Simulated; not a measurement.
Computed with DFT PBE, scalar-relativistic, plane waves, PAW. Several structures of Y₂F from a search were relaxed, and the powder pattern of one of them was computed from 10° to 70° in 2θ (λ = 1.5406 Å).

Cu Kα1 powder pattern (kinematic, no thermal factors).
```json
{"2θ (°)": "14.76", "relative intensity": "3"}
{"2θ (°)": "26.79", "relative intensity": "38"}
{"2θ (°)": "29.77", "relative intensity": "35"}
{"2θ (°)": "30.72", "relative intensity": "100"}
{"2θ (°)": "40.47", "relative intensity": "23"}
{"2θ (°)": "47.32", "relative intensity": "30"}
{"2θ (°)": "53.43", "relative intensity": "24"}
{"2θ (°)": "55.21", "relative intensity": "5"}
{"2θ (°)": "56.91", "relative intensity": "32"}
{"2θ (°)": "57.48", "relative intensity": "17"}
{"2θ (°)": "61.82", "relative intensity": "4"}
{"2θ (°)": "63.98", "relative intensity": "6"}
{"2θ (°)": "68.60", "relative intensity": "4"}
```

Question: Which structure gives it?
1.

Space group Pnnm (No. 58). a = 5.670 Å, b = 6.469 Å, c = 3.650 Å, α = 90.00°, β = 90.00°, γ = 90.00°
| atom | site | symmetry | x | y | z |
| --- | --- | --- | --- | --- | --- |
| Y | 4g | ..m | 0.7602 | 0.1575 | 0.5000 |
| F | 2d | ..2/m | 0.0000 | 0.5000 | 0.5000 |

2.

Space group P-3m1 (No. 164). a = 3.703 Å, b = 3.703 Å, c = 12.201 Å, α = 90.00°, β = 90.00°, γ = 120.00°
```json
{"atom": "Y", "site": "2d", "symmetry": "3m.", "x": "0.3333", "y": "0.6667", "z": "0.1504"}
{"atom": "Y", "site": "2d", "symmetry": "3m.", "x": "0.6667", "y": "0.3333", "z": "0.3866"}
{"atom": "F", "site": "2d", "symmetry": "3m.", "x": "0.6667", "y": "0.3333", "z": "0.0576"}
```

3.

Space group Pbcn (No. 60). a = 5.673 Å, b = 7.495 Å, c = 6.342 Å, α = 90.00°, β = 90.00°, γ = 90.00°
```csv
atom,site,symmetry,x,y,z
Y,8d,1,0.2544,0.3710,0.5742
F,4c,.2.,0.0000,0.3636,0.2500
```

4.

Space group P3m1 (No. 156). a = 3.839 Å, b = 3.839 Å, c = 5.998 Å, α = 90.00°, β = 90.00°, γ = 120.00°
```json
{"atom": "Y", "site": "1c", "symmetry": "3m.", "x": "0.6667", "y": "0.3333", "z": "0.4372"}
{"atom": "Y", "site": "1b", "symmetry": "3m.", "x": "0.3333", "y": "0.6667", "z": "0.9204"}
{"atom": "F", "site": "1b", "symmetry": "3m.", "x": "0.3333", "y": "0.6667", "z": "0.4889"}
```

Answer: 4. Its strongest line, at 2θ = 30.72°, has d = λ/(2 sin θ) = 2.908 Å and is the (1 0 1) reflection of the conventional P3m1 cell with a = 3.839 Å, c = 5.998 Å. The others have their strongest lines at 31.5° (P-3m1); 31.9° (Pbcn); 32.3° (Pnnm). In energy it lies 54 meV/atom above the lowest of those shown.

These are computed cells and needn't be stable.

Timing: 4 of the runs behind this (PBE cell relaxation; inputs of 3 to 12 atoms) took 42 s to 3.4 min of wall time each, on one thread of Intel Xeon 6975P-C (Granite Rapids). Launch command: `dft run input.yaml --threads 1 --pin off --max-ram 2560MiB --backend cpu --events-out ev --progress --plain --runs-dir out`. The hosts were shared, and the program was a development build.
